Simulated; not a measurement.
An input:

```yaml
crystal:
  lattice:
    - [0.0, 3.8191949769, 3.8191949769]
    - [3.8191949769, 0.0, 3.8191949769]
    - [3.8191949769, 3.8191949769, 0.0]
  atoms:
    - { symbol: Bi, position: [0.125, 0.125, 0.125] }
    - { symbol: Bi, position: [0.875, 0.875, 0.875] }
hamiltonian:
  xc: revpbe
  pseudopotentials:
    kind: paw
    paw:
      Bi: "pseudopotentials/Bi.paw"
basis:
  ecutwfc: 420
  fft_grid_basis: typed
kpoints:
  mp_grid: { grid: [9, 9, 9], shift: [0, 0, 0] }
magnetization:
  spin_polarized: false
scf:
  occupations: { method: fermi_dirac, width: 0.1 }
  lower_state_search: "off"
output:
  stress: true
```

and its output:

```
Engine: dft, aarch64-unknown-linux-gnu
Pseudopotentials: kind: paw
Pseudopotential: Bi, paw, valence charge 15, recommended cutoff 420 eV (normal) 
Functional definition: revPBE
  parameter kappa = 1.245
  parameter beta = 0.06672455060314922
  exchange = pbe_x(kappa = kappa, mu = beta*pi^2/3)
  correlation = pbe_c(beta = beta)
Crystal: 2 atoms, lattice volume = 111.415 Å³
Basis set: ecut = 420 eV, 2109 PW (Γ)
Bands: 19, of which v1, the nominal top of the filled ones, is band 15 counted from 1 (14 counted from 0)
Symmetry: 48 space group operations
Space group: Fd-3m (ITA 227), of the structure as read, at distance tolerance 4.8e-5 Å
k-points: 35 of 729
Non-local potential: Bi, projectors of the file, l = 0: 2, l = 1: 2, l = 2: 2, l = 3: 2
PAW form: soft (Blöchl's): semilocal exchange-correlation on the pseudo side does not see the compensation charge
PAW frozen core: Bi, regenerated for the run's functional, and the local potential with it (the file was generated under x = pbe(κ = 0.804, μ = 0.2195149727645171), c = pbe(β = 0.06672455060314922))
PAW one-centre angular grid: Bi, 590 points (default); XC on 64 Gauss nodes
Initial density: superposition of atomic densities (neutral atoms: chi_scale 0, normalization atom), corrected by the library's trained network
Initial wavefunctions: pseudopotential atomic-orbital guess
Functional: x = revpbe(κ = 1.245, μ = 0.2195149727645171), c = pbe(β = 0.06672455060314922)
SCF iter   1: F=—  HF=-24814.901260 eV  |F-HF|=—  |Δ(HF+E_count)|=         —  Δρ=1.74e-3  dr2=6.63e-3  ethr=1.77e-3  ⟨swp⟩=6.0  Hψ=3564  notcnv=0
SCF iter   2: F=—  HF=-24814.900334 eV  |F-HF|=—  |Δ(HF+E_count)|=   9.26e-4  Δρ=1.04e-3  dr2=3.35e-3  ethr=2.21e-5  ⟨swp⟩=1.9  Hψ=1264  notcnv=0
SCF iter   3: F=—  HF=-24814.900489 eV  |F-HF|=—  |Δ(HF+E_count)|=   1.55e-4  Δρ=3.63e-4  dr2=2.99e-4  ethr=1.12e-5  ⟨swp⟩=2.0  Hψ=788  notcnv=0
SCF iter   4: F=—  HF=-24814.900552 eV  |F-HF|=—  |Δ(HF+E_count)|=   6.29e-5  Δρ=5.77e-5  dr2=4.95e-6  ethr=9.98e-7  ⟨swp⟩=2.0  Hψ=1185  notcnv=0
SCF iter   5: F=—  HF=-24814.900573 eV  |F-HF|=—  |Δ(HF+E_count)|=   2.06e-5  Δρ=1.40e-5  dr2=2.20e-7  ethr=1.65e-8  ⟨swp⟩=2.7  Hψ=962  notcnv=0
SCF iter   6: F=-24814.900574 eV  HF=-24814.900574 eV  |F-HF|=2.74e-9  |Δ(HF+E_count)|=   6.95e-7  Δρ=1.56e-6  dr2=3.49e-9  ethr=3.33e-10  ⟨swp⟩=5.6  Hψ=2553  notcnv=0
SCF 1 converged in 6 iterations: F = -24814.900574 eV  dr2 = 3.49e-9
SCF converged after 6 iterations
Free energy (F): -24814.900574 eV
Harris-Foulkes:  -24814.900574 eV  (|F-HF|=2.74e-9)
Internal energy: -24814.865622 eV  (E = F + TS)
E sigma→0 (E₀):  -24814.883098 eV
Entropy (-TS):   -0.034952 eV (-17.476 meV/atom)
Fermi energy:    4.670576 eV
--- Per-component energies (eV) ---
  E_band       = -363.965055
  E_kinetic    = 600.655108
  E_local      = -3973.954986  (includes V_loc(G=0)·N_el)
  E_nonlocal   = 1118.363854
  E_hartree    = 1373.529281
  E_xc         = -300.321951
  E_vxc        = -284.533848  (∫ρ·V_xc dr)
  E_paw        = -21348.339309  (= ΣΔE_a)
  E_vpaw       = -571.548734  (= ΣTr[D̂ρ^β])
  E_aug_tail   = -0.000837  (compensation charges beyond the density's cutoff)
  E_ewald      = -2284.878892
  E_core_change = 0.082111  (= ΣΔE_core)
  E_smearing   = -0.034952  (= −TS)
  E_closure    = 0.000000  (closes the sum)
  Σ components = -24814.900574   (vs F -24814.900574, Δ=0.00e0)
--- Stress (GPa, compression-positive) ---
       -2.355991       0.000000      -0.000000
       -0.000000      -2.355991       0.000000
        0.000000      -0.000000      -2.355991
  P = ⅓ Tr σ = -2.3560 GPa (-23.560 kbar)
```

The revPBE equation of state behind this (2 atoms in its input) took 1.6 s (wall time) on 2 threads (processor not recorded). The program was a development build.
